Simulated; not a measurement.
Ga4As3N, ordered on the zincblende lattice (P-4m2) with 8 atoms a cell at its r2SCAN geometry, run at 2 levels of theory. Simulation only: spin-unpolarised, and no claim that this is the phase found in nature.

The r2SCAN input:
```yaml
crystal:
  lattice:
    - [3.8191850292, 0.0, 0.0]
    - [0.0, 3.8191850292, 0.0]
    - [0.0, 0.0, 10.6304378109]
  atoms:
    - { symbol: "N", position: [0.0, 0.0, 0.0] }
    - { symbol: Ga, position: [0.0, 0.5, 0.9127486593] }
    - { symbol: As, position: [0.5, 0.5, 0.7752167273] }
    - { symbol: Ga, position: [0.5, 0.0, 0.6383110295] }
    - { symbol: As, position: [0.0, 0.0, 0.5] }
    - { symbol: Ga, position: [0.0, 0.5, 0.3616889705] }
    - { symbol: As, position: [0.5, 0.5, 0.2247832727] }
    - { symbol: Ga, position: [0.5, 0.0, 0.0872513407] }
kpoints:
  mp_grid: { grid: [6, 6, 4] }
  band_path:
    path:
      - [0.0, 0.0, 0.0]
      - [0.0, 0.5, 0.0]
      - [0.5, 0.5, 0.0]
      - [0.0, 0.0, 0.5]
      - [0.0, 0.5, 0.5]
      - [0.5, 0.5, 0.5]
      - [0.0, 0.0, 0.05]
    npoints: 1
hamiltonian:
  xc: r2scan
scf:
  occupations: { method: fermi_dirac, width: 0.02 }
  n_extra_bands: 6
output:
  forces: true
  stress: true
  eigenvalues: true
```

Main results, then, where recorded, the levels near the gap in eV from the Fermi energy (columns number the bands from 0), one row a point of the path (Γ, X, M, Z, R, A, Γ–Z (0.10)):
```
Crystal: 8 atoms, lattice volume = 155.057 Å³
Symmetry: 8 space group operations
Space group: P-4m2 (ITA 115)
```
```
Basis set: ecut = 500 eV, 3911 PW (Γ)
k-points: 30 of 144 (time reversal used)
SCF converged after 8 iterations
Free energy (F): -30141.844311 eV
Internal energy: -30141.844266 eV  (E = F + TS)
E sigma→0 (E₀):  -30141.844289 eV
Entropy (-TS):   -0.000045 eV (-0.006 meV/atom)
Fermi energy:    8.742264 eV
--- Forces (eV/Å), atoms counted from 1 ---
  atom   1  N       0.00000      0.00000      0.00000
  atom   2  Ga      0.00000      0.00000      0.00860
  atom   3  As      0.00000      0.00000      0.00059
  atom   4  Ga      0.00000      0.00000      0.00098
  atom   5  As      0.00000      0.00000      0.00000
  atom   6  Ga      0.00000      0.00000    -0.00098
  atom   7  As      0.00000      0.00000    -0.00059
  atom   8  Ga      0.00000      0.00000    -0.00860
--- Stress (GPa, compression-positive) ---
        0.017091       0.000000       0.000000
        0.000000       0.017091       0.000000
        0.000000       0.000000      -0.011574
  P = ⅓ Tr σ = 0.0075 GPa (0.075 kbar)
```
```tsv
band_48	band_49	band_50	band_51	band_52	band_53
-0.513	-0.099	-0.099	0.085	1.965	2.285
-1.045	-0.945	-0.868	0.423	2.213	3.272
-3.019	-3.004	-2.911	1.428	1.874	2.243
-1.033	-0.399	-0.399	1.378	1.710	2.608
-1.018	-0.946	-0.900	1.226	2.486	2.590
-3.448	-3.254	-3.213	2.521	2.754	2.754
-0.576	-0.105	-0.105	0.149	1.963	2.291
```

r2SCAN gives a direct gap of 0.18 eV at Γ.

HSE06. Against the first input these blocks differ (the band path and keys that only write files left aside):
```yaml
kpoints:
  mp_grid: { grid: [4, 4, 2] }
hamiltonian:
  xc: hse06
```

```
Basis set: ecut = 420 eV, 3035 PW (Γ)
k-points: 12 of 32
Exchange kernel: α = 0.2500, screened, ω = 0.2079 Å⁻¹, Wigner–Seitz truncation, v(0) = 1035.3074 eV·Å³, q-mesh 4×4×2
hybrid outer 1: dexx = +5.452e-2 eV, tail = 2.80e-4 eV
hybrid outer 2: dexx = +6.322e-6 eV, tail = 1.48e-7 eV, Δε = 4.13e-3 eV, ΔF = 1.69e-3 eV/Å
hybrid outer 3: dexx = +6.290e-9 eV, tail = 3.14e-9 eV, Δε = 1.26e-4 eV, ΔF = 2.20e-4 eV/Å
hybrid SCF converged: 3 outer / 17 inner (+10 warm-up)
Free energy (F): -30091.148216 eV
Fermi energy:    8.746181 eV
--- Forces (eV/Å), atoms counted from 1 ---
  atom   1  N       0.00000      0.00000      0.00000
  atom   2  Ga      0.00000      0.00000      0.07623
  atom   3  As      0.00000      0.00000      0.01632
  atom   4  Ga      0.00000      0.00000    -0.00913
  atom   5  As      0.00000      0.00000      0.00000
  atom   6  Ga      0.00000      0.00000      0.00913
  atom   7  As      0.00000      0.00000    -0.01632
  atom   8  Ga      0.00000      0.00000    -0.07623
--- Stress (GPa, compression-positive) ---
        0.841429       0.000000       0.000000
        0.000000       0.841429       0.000000
        0.000000       0.000000       0.119509
  P = ⅓ Tr σ = 0.6008 GPa (6.008 kbar)
```
```tsv
band_48	band_49	band_50	band_51	band_52	band_53
-0.773	-0.296	-0.296	0.282	2.223	2.434
-1.288	-1.164	-1.101	0.656	2.462	3.601
-3.369	-3.369	-3.191	1.528	2.022	2.464
-1.281	-0.601	-0.601	1.539	1.963	2.808
-1.259	-1.165	-1.133	1.495	2.741	2.852
-3.826	-3.780	-3.551	2.692	3.002	3.017
-0.822	-0.302	-0.302	0.330	2.220	2.442
```

With HSE06 the gap is 0.58 eV and direct, at Γ. With the atoms held, the mean pressure is +0.6 GPa (compression positive). The stress of a hybrid is loosely converged here.

Small level splittings and stresses of the hybrids carry the error of their coarser meshes.

Totals of different functionals can't be compared.

Spin-orbit coupling is left out.

The meshes of the hybrids are coarse, so their gaps aren't converged to the digits shown.

Time and hardware: 5 timed runs behind this (inputs of 8 atoms) took 7.8 to 65 s of wall time each (median 18 s), on 4 threads of Intel Xeon 6975P-C (Granite Rapids). For example: r2SCAN single point, 8.8 s; r2SCAN relaxation, 20 s; HSE06 single point, 65 s. Launch command: `dft run input.yaml --threads 4 --pin off --max-ram 6451MiB --backend cpu --events-out ev --progress --plain --runs-dir out`. This isn't a like-for-like benchmark. The hosts were shared, and the program was a development build.
